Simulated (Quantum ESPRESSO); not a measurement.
# AgAu (Fm-3m) in Quantum ESPRESSO: convergence with wavefunction cutoff

Aim: find how far wavefunction cutoff must go before the results for AgAu settle, at PBE. This setting moves, with any that are tied to it; all else stays.

All numbers are computed with Quantum ESPRESSO 7.5; they aren't measurements. Logs are shortened: lines on timing, memory, paths and dates and some standing lists are left out, and cuts for length are marked.

## Step 1: The crystal as given

It takes space group Fm-3m (No. 225, cubic). The conventional cell has a = 5.168 Å, b = 5.168 Å, c = 5.168 Å, α = 90.00°, β = 90.00°, γ = 90.00°. Ag (site symmetry m-3m) is surrounded by 6 Au at 2.58 Å. Around Au (site symmetry m-3m) lie 6 Ag at 2.58 Å.

The cell was built by a generator and needn't be a form met in nature.

## Step 2: With wavefunction cutoff 33 Ry

pw.in

```
&CONTROL
  calculation = 'scf'
  prefix = 'pwscf'
  outdir = './tmp'
  pseudo_dir = './pseudo'
  tprnfor = .true.
  tstress = .true.
  disk_io = 'nowf'
/
&SYSTEM
  ibrav = 0
  nat = 2
  ntyp = 2
  ecutwfc = 33
  nbnd = 54
  occupations = 'smearing'
  smearing = 'gaussian'
  degauss = 0.00367493
  noncolin = .true.
  lspinorb = .true.
/
&ELECTRONS
  conv_thr = 4d-10
  electron_maxstep = 120
  mixing_beta = 0.5
/
ATOMIC_SPECIES
Ag   107.8682 Ag.upf
Au   196.9666 Au.upf
CELL_PARAMETERS angstrom
   0.0000000000    2.5837771300    2.5837771300
   2.5837771300    0.0000000000    2.5837771300
   2.5837771300    2.5837771300    0.0000000000
ATOMIC_POSITIONS crystal
Ag     0.5000000000    0.5000000000    0.5000000000
Au     0.0000000000    0.0000000000    0.0000000000
K_POINTS automatic
6 6 6 0 0 0
```

Potentials or basis: PseudoDojo 0.4 FR PBE standard.

Launch:

```console
> OMP_NUM_THREADS=1 pw.x -in pw.in > pw.out
```

Run time: 26 s. Hardware: 1 thread of Arm Neoverse V1, shared host; peak memory 0.05 GiB.

Results:

```yaml
Free_energy: -8206.4634 eV
Pressure: -370.3 GPa
Band_gap_on_the_k_mesh: none (metal or under the smearing width)
```

## Step 3: With wavefunction cutoff 41 Ry

pw.in: that of step 2 with these lines changed.

```diff
@@ -13,3 +13,3 @@
   ntyp = 2
-  ecutwfc = 33
+  ecutwfc = 41
   nbnd = 54
```

Potentials or basis: PseudoDojo 0.4 FR PBE standard.

Launch:

```console
> OMP_NUM_THREADS=1 pw.x -in pw.in > pw.out
```

It took 36 s on 1 thread of Arm Neoverse V1, shared host; peak memory 0.07 GiB.

What came out:

* Free energy: -8226.2367 eV
* Pressure: -152.6 GPa
* Band gap on the k mesh: none (metal or under the smearing width)

## Step 4: With wavefunction cutoff 49 Ry

pw.in: that of step 3 with these lines changed.

```diff
@@ -13,3 +13,3 @@
   ntyp = 2
-  ecutwfc = 41
+  ecutwfc = 49
   nbnd = 54
```

Launch:

```console
> OMP_NUM_THREADS=1 pw.x -in pw.in > pw.out
```

It took 36 s on 1 thread of Arm Neoverse V1, shared host; peak memory 0.09 GiB.

Results:

* Free energy: -8233.1659 eV
* Pressure: -45.1 GPa
* Band gap on the k mesh: none (metal or under the smearing width)

## Step 5: With wavefunction cutoff 57 Ry

pw.in: that of step 4 with these lines changed.

```diff
@@ -13,3 +13,3 @@
   ntyp = 2
-  ecutwfc = 49
+  ecutwfc = 57
   nbnd = 54
```

Launch:

```console
> OMP_NUM_THREADS=1 pw.x -in pw.in > pw.out
```

Wall time 65 s (1 thread of Arm Neoverse V1, shared host); peak memory 0.11 GiB.

What came out:

```
Free energy            : -8235.3813 eV
Pressure               : 3.2 GPa
Band gap on the k mesh : none (metal or under the smearing width)
```

## Step 6: With wavefunction cutoff 66 Ry

pw.in: that of step 5 with these lines changed.

```diff
@@ -13,3 +13,3 @@
   ntyp = 2
-  ecutwfc = 57
+  ecutwfc = 66
   nbnd = 54
```

Potentials or basis: PseudoDojo 0.4 FR PBE standard.

Launch:

```console
> OMP_NUM_THREADS=1 pw.x -in pw.in > pw.out
```

Run time: 71 s. Hardware: 1 thread of Arm Neoverse V1, shared host; peak memory 0.13 GiB.

The run converged. Its results:

```
Free energy            : -8235.9971 eV
Pressure               : 22.1 GPa
Band gap on the k mesh : none (metal or under the smearing width)
```

## Step 7: With wavefunction cutoff 74 Ry

pw.in: that of step 6 with these lines changed.

```diff
@@ -13,3 +13,3 @@
   ntyp = 2
-  ecutwfc = 66
+  ecutwfc = 74
   nbnd = 54
```

Launch:

```console
> OMP_NUM_THREADS=1 pw.x -in pw.in > pw.out
```

Wall time 87 s (1 thread of Arm Neoverse V1, shared host); peak memory 0.15 GiB.

Results (log left out):

- Free energy: -8236.0935 eV
- Pressure: 26.4 GPa
- Band gap on the k mesh: none (metal or under the smearing width)

## Step 8: With wavefunction cutoff 82 Ry

pw.in: that of step 7 with these lines changed.

```diff
@@ -13,3 +13,3 @@
   ntyp = 2
-  ecutwfc = 74
+  ecutwfc = 82
   nbnd = 54
```

Launch:

```console
> OMP_NUM_THREADS=1 pw.x -in pw.in > pw.out
```

Run time: 92 s. Hardware: 1 thread of Arm Neoverse V1, shared host; peak memory 0.17 GiB.

Results (log left out):

| Quantity | Value |
| --- | --- |
| Free energy | -8236.1073 eV |
| Pressure | 27.3 GPa |
| Band gap on the k mesh | none (metal or under the smearing width) |

## Step 9: With wavefunction cutoff 98 Ry

pw.in: that of step 8 with these lines changed.

```diff
@@ -13,3 +13,3 @@
   ntyp = 2
-  ecutwfc = 82
+  ecutwfc = 98
   nbnd = 54
```

Potentials or basis: PseudoDojo 0.4 FR PBE standard.

Launch:

```console
> OMP_NUM_THREADS=1 pw.x -in pw.in > pw.out
```

Run time: 2.3 min. Hardware: 1 thread of Arm Neoverse V1, shared host; peak memory 0.22 GiB.

Results (log left out):

| Item | Value |
| --- | --- |
| Free energy | -8236.1085 eV |
| Pressure | 27.3 GPa |
| Band gap on the k mesh | none (metal or under the smearing width) |

## Step 10: With wavefunction cutoff 123 Ry

pw.in: that of step 9 with these lines changed.

```diff
@@ -13,3 +13,3 @@
   ntyp = 2
-  ecutwfc = 98
+  ecutwfc = 123
   nbnd = 54
```

Potentials or basis: PseudoDojo 0.4 FR PBE standard.

Launch:

```console
> OMP_NUM_THREADS=1 pw.x -in pw.in > pw.out
```

pw.out:

```text
This program is part of the open-source Quantum ESPRESSO suite
     for quantum simulation of materials; please cite
         "P. Giannozzi et al., J. Phys.:Condens. Matter 21 395502 (2009);
         "P. Giannozzi et al., J. Phys.:Condens. Matter 29 465901 (2017);
         "P. Giannozzi et al., J. Chem. Phys. 152 154105 (2020);
     in publications or presentations arising from this work. More details at

     Message from routine setup:
     using ibrav=0 with symmetry is DISCOURAGED, use correct ibrav instead

     G-vector sticks info
     --------------------
     sticks:   dense  smooth     PW     G-vecs:    dense   smooth      PW
     Sum        1627    1627    463                43143    43143    6615

     Using Slab Decomposition

     bravais-lattice index     =            0
     lattice parameter (alat)  =       6.9051  a.u.
     unit-cell volume          =     232.8047 (a.u.)^3
     number of atoms/cell      =            2
     number of atomic types    =            2
     number of electrons       =        38.00
     number of Kohn-Sham states=           54
     kinetic-energy cutoff     =     123.0000  Ry
     charge density cutoff     =     492.0000  Ry
     scf convergence threshold =      4.0E-10
     mixing beta               =       0.5000
     number of iterations used =            8  plain     mixing
     Exchange-correlation= PBE
                           (   1   4   3   4   0   0   0)
     Non magnetic calculation with spin-orbit

     celldm(1)=   6.905083  celldm(2)=   0.000000  celldm(3)=   0.000000
     celldm(4)=   0.000000  celldm(5)=   0.000000  celldm(6)=   0.000000

     crystal axes: (cart. coord. in units of alat)
               a(1) = (   0.000000   0.707107   0.707107 )
               a(2) = (   0.707107   0.000000   0.707107 )
               a(3) = (   0.707107   0.707107   0.000000 )

     reciprocal axes: (cart. coord. in units 2 pi/alat)
               b(1) = ( -0.707107  0.707107  0.707107 )
               b(2) = (  0.707107 -0.707107  0.707107 )
               b(3) = (  0.707107  0.707107 -0.707107 )

     PseudoPot. # 1 for Ag read from file:
     Ag.upf
     Pseudo is Norm-conserving + core correction, Zval = 19.0
     Generated using ONCVPSP code by D. R. Hamann
     Using radial grid of 1538 points, 10 beta functions with:
                l(1) =   0
                l(2) =   0
                l(3) =   1
                l(4) =   1
                l(5) =   1
                l(6) =   1
                l(7) =   2
                l(8) =   2
                l(9) =   2
               l(10) =   2

     PseudoPot. # 2 for Au read from file:
     Au.upf
[... 54 lines left out ...]
     Self-consistent Calculation

     iteration #  1     ecut=   123.00 Ry     beta= 0.50
     Davidson diagonalization with overlap
     ethr =  1.00E-02,  avg # of iterations =  5.1

     Threshold (ethr) on eigenvalues was too large:
     Diagonalizing with lowered threshold

     Davidson diagonalization with overlap
     ethr =  3.30E-04,  avg # of iterations =  2.0

     total energy              =    -605.30365093 Ry
     estimated scf accuracy    <       0.12670286 Ry
[... 50 lines left out ...]
     iteration #  9     ecut=   123.00 Ry     beta= 0.50
     Davidson diagonalization with overlap
     ethr =  2.38E-12,  avg # of iterations =  2.0

     End of self-consistent calculation

          k = 0.0000 0.0000 0.0000 (  5329 PWs)   bands (ev):

   -86.4991 -86.4991 -73.3630 -73.3630 -50.1919 -50.1919 -40.3905 -40.3905
   -35.3147 -35.3147 -35.3147 -35.3147 -33.6759 -33.6759 -33.6759 -33.6759
    10.0662  10.0662  11.6368  11.6368  11.6368  11.6368  12.3126  12.3126
    12.3126  12.3126  12.7945  12.7945  16.2168  16.2168  16.2168  16.2168
    17.0198  17.0198  17.9725  17.9725  17.9725  17.9725  26.5134  26.5134
    28.5719  28.5719  28.7508  28.7508  28.7508  28.7508  32.7837  32.7837
    34.1419  34.1419  34.1419  34.1419  35.5842  35.5842
[... 63 lines left out ...]
   -86.4989 -86.4989 -73.3628 -73.3628 -50.1930 -50.1930 -40.3951 -40.3951
   -35.3111 -35.3111 -35.3037 -35.3037 -33.7020 -33.7020 -33.6909 -33.6909
    12.1814  12.1814  12.7976  12.7976  13.0122  13.0122  13.4375  13.4375
    13.6822  13.6822  14.1726  14.1726  14.4615  14.4615  15.1891  15.1891
    15.5075  15.5075  15.8955  15.8955  16.2032  16.2032  20.0688  20.0688
    24.9853  24.9853  28.3716  28.3716  29.7627  29.7627  32.2536  32.2536
    33.4651  33.4651  35.8528  35.8528  36.7127  36.7127

          k = 0.0000-0.2357 0.2357 (  5352 PWs)   bands (ev):

   -86.4990 -86.4990 -73.3629 -73.3629 -50.1925 -50.1925 -40.3931 -40.3931
   -35.3140 -35.3140 -35.3052 -35.3052 -33.6954 -33.6954 -33.6828 -33.6828
    11.3309  11.3309  12.1997  12.1997  12.4553  12.4553  12.6091  12.6091
    12.9378  12.9378  13.5153  13.5153  15.3515  15.3515  15.8065  15.8065
    16.0278  16.0278  16.5095  16.5095  16.9464  16.9464  23.7582  23.7582
    24.9835  24.9835  30.1896  30.1896  30.5946  30.5946  30.7931  30.7931
    31.7305  31.7305  35.5103  35.5103  35.7079  35.7079
[... 23 lines left out ...]
   -86.4988 -86.4988 -73.3627 -73.3627 -50.1936 -50.1936 -40.3972 -40.3972
   -35.3125 -35.3125 -35.3104 -35.3104 -33.6947 -33.6947 -33.6910 -33.6910
    12.2910  12.2910  12.5393  12.5393  13.0406  13.0406  13.1893  13.1893
    13.6577  13.6577  14.2461  14.2461  15.0383  15.0383  15.3408  15.3408
    15.8857  15.8857  15.9786  15.9786  17.4896  17.4896  20.2803  20.2803
    21.6015  21.6015  25.6953  25.6953  29.1505  29.1505  34.8578  34.8578
    35.1765  35.1765  35.6031  35.6031  36.8905  36.8905

          k =-0.7071 0.0000 0.0000 (  5410 PWs)   bands (ev):

   -86.4988 -86.4988 -73.3627 -73.3627 -50.1941 -50.1941 -40.3988 -40.3988
   -35.3270 -35.3270 -35.3099 -35.3099 -33.6940 -33.6940 -33.6731 -33.6731
    11.5778  11.5778  12.0815  12.0815  12.1667  12.1667  12.7404  12.7404
    14.5029  14.5029  14.7408  14.7408  15.2285  15.2285  15.6024  15.6024
    16.7422  16.7422  17.3389  17.3389  17.9080  17.9080  20.9815  20.9815
    21.9338  21.9338  23.0058  23.0058  27.8240  27.8240  30.2080  30.2080
    35.7145  35.7145  38.1853  38.1853  39.3747  39.3747
[... 13 lines left out ...]
   -86.4988 -86.4988 -73.3627 -73.3627 -50.1936 -50.1936 -40.3972 -40.3972
   -35.3125 -35.3125 -35.3104 -35.3104 -33.6947 -33.6947 -33.6910 -33.6910
    12.4184  12.4184  12.6371  12.6371  12.7674  12.7674  12.9195  12.9195
    14.2822  14.2822  14.4219  14.4219  14.5748  14.5748  15.1613  15.1613
    15.8178  15.8178  15.9926  15.9926  18.3831  18.3831  18.9779  18.9779
    23.1074  23.1074  24.1400  24.1400  31.7681  31.7681  31.9937  31.9937
    34.9416  34.9416  35.5956  35.5956  37.4082  37.4082

          k =-0.7071 0.2357 0.0000 (  5352 PWs)   bands (ev):

   -86.4988 -86.4988 -73.3627 -73.3627 -50.1939 -50.1939 -40.3983 -40.3983
   -35.3190 -35.3190 -35.3112 -35.3112 -33.6930 -33.6930 -33.6838 -33.6838
    12.0559  12.0559  12.2816  12.2816  12.5553  12.5553  13.0714  13.0714
    13.7059  13.7059  14.6503  14.6503  15.2919  15.2919  15.4170  15.4170
    16.1995  16.1995  16.4061  16.4061  18.9259  18.9259  20.6865  20.6865
    21.2069  21.2069  22.4457  22.4457  30.7299  30.7299  31.8949  31.8949
    34.8700  34.8700  35.8863  35.8863  37.8533  37.8533

     the Fermi energy is    18.4721 ev

!    total energy              =    -605.34284027 Ry
     estimated scf accuracy    <          3.2E-10 Ry
     smearing contrib. (-TS)   =      -0.00022110 Ry
     internal energy E=F+TS    =    -605.34261918 Ry

     The total energy is F=E-TS. E is the sum of the following terms:
     one-electron contribution =    -219.57918371 Ry
     hartree contribution      =     130.95788236 Ry
     xc contribution           =     -97.16704057 Ry
     ewald contribution        =    -419.55427725 Ry

     convergence has been achieved in   9 iterations

     Forces acting on atoms (cartesian axes, Ry/au):

     atom    1 type  1   force =    -0.00000000   -0.00000000    0.00000000
     atom    2 type  2   force =     0.00000000    0.00000000   -0.00000000

     Total force =     0.000000     Total SCF correction =     0.000000

     Computing stress (Cartesian axis) and pressure

          total   stress  (Ry/bohr**3)                   (kbar)     P=      273.45
   0.00185885  -0.00000000   0.00000000          273.45       -0.00        0.00
  -0.00000000   0.00185885   0.00000000           -0.00      273.45        0.00
   0.00000000  -0.00000000   0.00185885            0.00       -0.00      273.45

=------------------------------------------------------------------------------=
   JOB DONE.
=------------------------------------------------------------------------------=
```

Run time: 3.4 min. Hardware: 1 thread of Arm Neoverse V1, shared host; peak memory 0.3 GiB.

Results:

| Item | Value |
| --- | --- |
| Free energy | -8236.1089 eV |
| Pressure | 27.3 GPa |
| Band gap on the k mesh | none (metal or under the smearing width) |

## Step 11: The series at a glance

| wavefunction cutoff | energy less the tightest run, at zero smearing (meV/atom) | pressure (GPa) | SCF cycles | CPU time (s) | peak memory (GiB) |
| --- | --- | --- | --- | --- | --- |
| 33 Ry | 14822.97 | -370.25 | 12 | 26 | 0.05 |
| 41 Ry | 4936.09 | -152.61 | 9 | 36 | 0.07 |
| 49 Ry | 1471.48 | -45.08 | 9 | 36 | 0.09 |
| 57 Ry | 363.79 | 3.24 | 9 | 65 | 0.11 |
| 66 Ry | 55.93 | 22.11 | 9 | 71 | 0.13 |
| 74 Ry | 7.70 | 26.37 | 9 | 87 | 0.15 |
| 82 Ry | 0.81 | 27.25 | 9 | 92 | 0.17 |
| 98 Ry | 0.21 | 27.34 | 9 | 140 | 0.22 |
| 123 Ry | 0.00 | 27.34 | 9 | 200 | 0.3 |

Against the tightest run, the energy stays within 1 meV/atom from 82 Ry on; the pressure stays within 0.1 GPa from 82 Ry on. The tightest run that finished is the yardstick and may itself not be fully converged.

Caveats: so large a pressure means that the cell lies far from this level's equilibrium, or that cutoff or potentials fall short.
